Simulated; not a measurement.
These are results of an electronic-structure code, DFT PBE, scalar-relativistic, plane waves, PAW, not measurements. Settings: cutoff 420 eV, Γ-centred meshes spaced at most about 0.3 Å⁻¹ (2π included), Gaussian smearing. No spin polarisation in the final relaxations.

Temperature and zero-point effects are left out.

Two relaxed structures of Li₃AlH₆:

1. Space group R3 (No. 146), trigonal, a = 4.778 Å, c = 12.879 Å. Li on its first site is surrounded by 3 H at 1.89 Å and 3 H at 2.01 Å; Li on its second site is surrounded by 6 H at 1.94–2.04 Å and 1 Al at 2.64 Å; Li on its third site is surrounded by 3 H at 1.88 Å and 3 H at 2.09 Å; Al is surrounded by 6 H at 1.74–1.77 Å and 4 Li at 2.64–2.79 Å; H on its first site has 1 Al at 1.77 Å, 2 Li at 1.88–1.89 Å and 1 Li at 2.04 Å; 1 more site not described.

2. Space group Fm-3m (No. 225), cubic, a = 7.040 Å. Li on a site of symmetry -43m has 12 H at 2.49 Å; around Li on a site of symmetry m-3m lie 6 H at 1.80 Å; Al is surrounded by 6 H at 1.72 Å; H is surrounded by 1 Al at 1.72 Å, 1 Li at 1.80 Å, 8 H at 2.43–2.55 Å and 4 Li at 2.49 Å.

**Question.** Which is lower in energy, and by how much?

**Answer.** Cell 1 is lower, by 87 meV/atom. Cell 1 has space group R3 (No. 146), 8.5 Å³/atom and a gap of 3.83 eV on its mesh; cell 2 has space group Fm-3m (No. 225), 8.7 Å³/atom and a gap of 2.63 eV. Counting H atoms around Al and Li (those within 1.25 times the shortest such distance or 1.15 times the sum of covalent radii; a plus sign parts nearer from farther groups; the shortest distance is added where it is long for a bond; a slash parts the counts of unlike sites), cell 1 has Li 3+3/6, Al 6 and cell 2 has Li 6/12 from 2.5 Å, Al 6. Both come from invented guesses. The part of the Crystallography Open Database at hand lists Li3AlH6 in space group No. 148, which no cell shown has.

Kohn–Sham gaps at this level usually fall short of measured ones. With hydrogen, zero-point motion can shift such differences by 10 meV/atom or more. Cells relaxed within their symmetry can be saddle points. The R3 cell of Li3AlH6 came from shaking the Fm-3m one.

Cost: of two of the runs behind this (PBE cell relaxation; inputs of 10 atoms), the shorter needed 1.2 s of wall time and the longer 5.4 s, on 4 threads of Arm Neoverse V1. Launch command: `dft run input.yaml --threads 4 --pin off --max-ram 8192MiB --backend cpu --events-out ev --progress --plain --runs-dir out`. The hosts were shared, and the program was a development build.
